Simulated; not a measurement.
# Energy ranking of ZnCdTeS₄ structures

The calculation used an electronic-structure code, DFT PBE, scalar-relativistic, plane waves, PAW. All cells share a 420 eV cutoff and Γ-centred k meshes spaced at most about 0.3 Å⁻¹ (about 0.25 or finer for metals, 2π included). No spin polarisation.

Energies over the elements count from the elements' standard structures at the same level, with no fitted energy shifts.

These are static total energies at zero pressure. Only the structures computed here compete, so a lower one can exist. Weakly bound directions are ill-defined at this level, which has no dispersion term (Cm, P3m1), and this can change margins and order among such cells. Spin–orbit coupling, which can matter for Te, is left out. Kohn–Sham gaps at this level usually fall short of measured ones. The missing spin–orbit coupling can work the other way here. The zero gap of P3m1 may come from the functional, which often closes small gaps. The reference forms of S and Te are held partly by dispersion forces, which this level lacks.

Invented guesses were relaxed alike, and ends that match in structure were merged. ΔE counts from the first row. Coordination counts S atoms around Cd, Te and Zn (those within 1.25 times the shortest such distance or 1.15 times the sum of covalent radii, 1.27 where that leaves under three; a plus sign parts nearer from farther groups). The ends were matched against large subsets of the Crystallography Open Database and the Materials Project, so a missing match doesn't prove that a structure is unreported.

```
#                                        reached from  type and space group  atoms  Å³/atom          coordination  ΔE (meV/atom)  gap on mesh (eV)  in databases
1                 a cell proposed by chemical analogy         Imma (No. 74)     14     23.1      Zn 4, Cd 6, Te 6              0              0.65      no match
2                 a cell proposed by chemical analogy         Imma (No. 74)     14     23.2      Zn 6, Cd 4, Te 6              3              0.82      no match
3  a relaxed cell, shaken at random and relaxed again            Cm (No. 8)      7     24.0    Zn 4, Cd 4, Te 3+3             16              0.15      no match
4                 a cell proposed by chemical analogy        P3m1 (No. 156)      7     22.8      Zn 4, Cd 3, Te 6             38              0.00      no match
5                                TiCrCuS4 type (P2/m)         P2/m (No. 10)      7     23.6  Zn 2+4, Cd 4+2, Te 6             60              0.64      no match
6                 a cell proposed by chemical analogy          I-4 (No. 82)      7     26.7      Zn 4, Cd 4, Te 4             73              0.98      no match
7                                GaAgSnSe4 type (I-4)          I-4 (No. 82)      7     26.1      Zn 4, Cd 4, Te 4             75              0.89      no match
```

The first two are tied within the noise. The first: Space group Imma (No. 74), orthorhombic, a = 7.624 Å, b = 7.669 Å, c = 11.047 Å. Zn is surrounded by 2 S at 2.33 Å and 2 S at 2.48 Å; Cd is surrounded by 6 S at 2.66–2.78 Å; Te has 6 S at 2.68–2.71 Å; S on its first site is surrounded by 1 Zn at 2.33 Å, 2 Cd at 2.66 Å and 1 Te at 2.68 Å; around S on its second site lie 1 Zn at 2.48 Å, 2 Te at 2.71 Å and 1 Cd at 2.78 Å. Its energy over the elements is −0.294 eV/atom. It lies below the elements, which doesn't yet make it stable against other compounds or structures. An observed structure of this formula, if there is one, may be missing.

```cif
data_structure
_symmetry_space_group_name_H-M 'Imma'
_symmetry_Int_Tables_number 74
_cell_length_a 7.6237
_cell_length_b 7.6694
_cell_length_c 11.0472
_cell_angle_alpha 90.000
_cell_angle_beta 90.000
_cell_angle_gamma 90.000
_cell_volume 645.93
loop_
_atom_site_label
_atom_site_type_symbol
_atom_site_symmetry_multiplicity
_atom_site_Wyckoff_symbol
_atom_site_fract_x
_atom_site_fract_y
_atom_site_fract_z
_atom_site_occupancy
Zn1 Zn 4 e 0.00000 0.75000 0.64769 1
Cd1 Cd 4 d 0.25000 0.25000 0.75000 1
Te1 Te 4 a 0.00000 0.00000 0.00000 1
S1 S 8 h 0.00000 0.00921 0.75789 1
S2 S 8 i 0.25187 0.75000 0.99810 1
```

The second: Space group Imma (No. 74), orthorhombic, a = 7.523 Å, b = 7.710 Å, c = 11.179 Å. Zn is surrounded by 6 S at 2.51–2.66 Å; Cd is surrounded by 4 S at 2.52–2.62 Å; around Te lie 6 S at 2.69 Å; around S on its first site lie 2 Zn at 2.51 Å, 1 Cd at 2.52 Å and 1 Te at 2.69 Å; 1 more site not described. Counting S atoms around Cd, Te and Zn, the first has Zn 4, Cd 6, Te 6 and the second has Zn 6, Cd 4, Te 6. Cells relaxed within their symmetry can be saddle points.
